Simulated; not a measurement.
**La, simple cubic: geometry optimisation**

Theory: DFT, LDA (PW92), plane waves (420 eV) with PAW, scalar-relativistic. (PAW data from PBE, frozen cores regenerated.)

k-point mesh 9×9×9, Fermi-Dirac smearing 0.1 eV, no spin polarisation. Cell and atoms relax.

Starting structure:

```
La
1.0
     3.43156    0.00000    0.00000
     0.00000    3.43156    0.00000
     0.00000    0.00000    3.43156
La
1
Direct
  0.00000 0.00000 0.00000
```

**Question.** The pressure at the start is -4.8 GPa. By how much does the volume change?

**Answer.** From 40.41 to 31.76 Å³ per atom, -21.4 %. The final cell has a = 3.167 Å.

**Question.** How much energy does the relaxation gain?

**Answer.** 153.2 meV per atom.

Path of the relaxation (the plane waves are chosen anew near the end, which can shift the energy a little):

```
step  E − E(final) (meV/atom)  V (Å³/atom)  P (GPa)  max force (eV/Å)
   0                   153.20       40.409    -4.77             0.000
   1                    28.21       35.103    -2.50             0.000
   2                     3.46       30.675     1.13             0.000
   3                    -0.08       31.925    -0.16             0.000
   4                    -0.18       31.761    -0.01             0.000
   5                     0.00       31.761    -0.01             0.000
```

Run time: the run behind this took 3.1 s on 2 threads of Arm Neoverse V1. The host was shared, and the program was a development build.
